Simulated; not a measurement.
**Notes on BaOs**

```
Os Ba
1.0
     2.34460    4.19833    0.06301
    -2.51628    4.29745   -0.07297
     0.14574   -0.00616    5.18740
Os Ba
2 2
Direct
  0.92809 0.06211 0.96823
  0.93616 0.05041 0.49874
  0.31459 0.36591 0.27653
  0.59914 0.67511 0.75284
```

Level: PBE, no spin polarisation; 420 eV; 4×4×4 (shifted by 0, 0, 0.5 steps) mesh; gaussian occupations (width 0.1845 eV); the program, fixed geometry.

How is the charge shared?

Bader charges in e: Ba +0.96, Os -0.96. In the mean Ba gives up most and Os takes most.

Is the cell too large or too small?

The pressure is 8.1 GPa (compression positive), so with the atoms held at these fractions the cell would first expand; the forces are large, so a full relaxation may end otherwise. The principal stresses -2.3, 10.3, 16.2 GPa differ, so its shape would change too.

Metal or insulator?

It is a metal, with about 5.2 states/eV a cell as the mean within 0.25 eV of the Fermi level, mostly Os d (78 %).

Describe some of the short contacts.

Os–Os at 2.43 Å: least valence density 0.75 e/Å³ and ELF 0.36 there. Ba–Os at 2.87 Å: least valence density 0.34 e/Å³ and ELF 0.22 there. Both are smooth PAW fields, read partly inside the augmentation spheres.

Where is the largest force?

The largest is on Ba4: 1.65 eV/Å, components (-0.57, 1.52, 0.30). It makes 127° with the line to a nearest neighbour, Os1 at 2.91 Å.

Origin: a cell with some sites substituted, so it need not be a known compound. Caveats: many states at the Fermi level without spin polarisation, so a magnetic state may lie lower; the k mesh is coarse if the cell is a metal; atoms or cell far from equilibrium; wide smearing.

The run behind this (4 atoms in its input) took 43 s (wall time) on 2 threads (processor not recorded). Launch command: `dft run input.yaml --threads 2 --pin off --max-ram 2560MiB --backend cpu --events-out ev --progress --plain --runs-dir out`. The program was a development build.
